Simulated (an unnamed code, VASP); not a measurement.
## ZnO: VASP beside the unnamed code

```
CELL_PARAMETERS angstrom
1.43323 -3.52708 0.00000
1.43323 3.52708 0.00000
0.00000 0.00000 2.83849
ATOMIC_POSITIONS crystal
Zn 0.00982 0.01891 0.99407
O 0.49656 0.49905 0.50747
```

Change from the starting cell: atoms moved at random, drawn with an rms of 0.05 Å.

Alike in both runs: task single point; functional PBE; k mesh 10 × 10 × 9; occupations fermi-dirac, width 0.05 eV; no spin polarisation.

```csv
,VASP,unnamed code
version,VASP 6.6.1,unnamed code
potentials or method,"VASP PAW PBE potentials, release 64 (Zn, O)",unnamed-code PAW
plane-wave cutoff (eV),520,420
valence electrons in the cell,18,18
```

```tsv
	VASP	unnamed code	unnamed code less VASP
gap on the k mesh at the Fermi level (eV)	none	none	-
pressure (GPa)	1.3	0.4	-0.87
largest component of the traceless stress (GPa)	1.33	0.63	-0.700
rms of the force components (eV/Å)	0.294	0.270	-0.0234
```

Atom by atom the forces differ by 0.024 eV/Å (rms over components). A gap of «none» marks a metal or a gap that the smearing closes. With one functional, cell and mesh, what is left measures potentials, basis and numerics.

Caveats: the pressure holds a Pulay correction of +0.6 GPa for the finite cutoff (unnamed code).

Time and hardware:

- unnamed code: 8.9 s of wall time on 1 thread of an Intel Xeon at 2.3 GHz, started by `dft run input.yaml --threads 1 --pin off --max-ram 3584MiB --backend cpu --events-out ev --progress --plain --runs-dir out`.

Each time is that of a single run on a host shared with other jobs, which can slow it. A time includes anything else that the run computed. The unnamed code was a development build. These times show the scale of the cost.
